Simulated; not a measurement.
Theory: DFT PBE, scalar-relativistic, plane waves, PAW. Settings: cutoff 420 eV, Γ-centred meshes spaced at most about 0.3 Å⁻¹, and about 0.25 Å⁻¹ or finer for metals (2π included), Gaussian smearing. No spin polarisation.

These are static total energies at zero pressure.

Compare these two cells of Zr3AlN4, each relaxed at this level.

A.

```
CELL_PARAMETERS angstrom
4.53495 0.00000 0.00000
0.00000 4.53495 0.00000
0.00000 0.00000 4.53495
ATOMIC_POSITIONS crystal
Zr 0.50000 0.00000 0.50000
Zr 0.00000 0.50000 0.50000
Zr 0.50000 0.50000 0.00000
Al 0.00000 0.00000 0.00000
N 0.50000 0.50000 0.50000
N 0.00000 0.50000 0.00000
N 0.50000 0.00000 0.00000
N 0.00000 0.00000 0.50000
```

B.

```
CELL_PARAMETERS angstrom
3.12003 0.00000 0.00000
-1.56001 2.70202 0.00000
0.00000 0.00000 10.86444
ATOMIC_POSITIONS crystal
Zr 0.33333 0.66667 0.75412
Zr 0.33333 0.66667 0.24588
Zr 0.66667 0.33333 0.50000
Al 0.66667 0.33333 0.00000
N 0.00000 0.00000 0.62724
N 0.00000 0.00000 0.11422
N 0.00000 0.00000 0.88578
N 0.00000 0.00000 0.37276
```

Question: Which form is favoured at zero pressure, and by what margin per atom?

Answer: A is lower, by 39 meV/atom. A has Zr and Al ordered on rock salt sites, space group Pm-3m (No. 221), 11.7 Å³/atom and no gap on its mesh; B has space group P-6m2 (No. 187), 11.4 Å³/atom and no gap. Counting N atoms around Al and Zr (those within 1.25 times the shortest such distance or 1.15 times the sum of covalent radii; the shortest distance is added where it is long for a bond), A has Zr 6, Al 6 from 2.3 Å and B has Zr 6, Al 6. In A, Zr is surrounded by 6 N at 2.27 Å, 4 Al at 3.21 Å and 8 Zr at 3.21 Å; Al has 6 N at 2.27 Å and 12 Zr at 3.21 Å; N on a site of symmetry m-3m is surrounded by 6 Zr at 2.27 Å; 1 more site not described. In B, Zr on a site of symmetry 3m has 6 N at 2.27–2.30 Å, 9 Zr at 3.12–3.30 Å and 3 Al at 3.22 Å; around Al lie 6 N at 2.19 Å, 6 Al at 3.12 Å and 6 Zr at 3.22 Å; around N on its first site lie 6 Zr at 2.27 Å; 2 more sites not described. Both come from invented guesses. The lowest form computed isn't among them: it has Zr and Al ordered on rock salt sites, space group I4/mmm (No. 139), 11.5 Å³/atom and lies 71 meV/atom below the best shown.

A magnetic state wasn't ruled out in cells without spin, among them Pm-3m, P-6m2. Cells relaxed within their symmetry can be saddle points. Some types were kept out of the candidates beforehand, so the set may lack a known form.
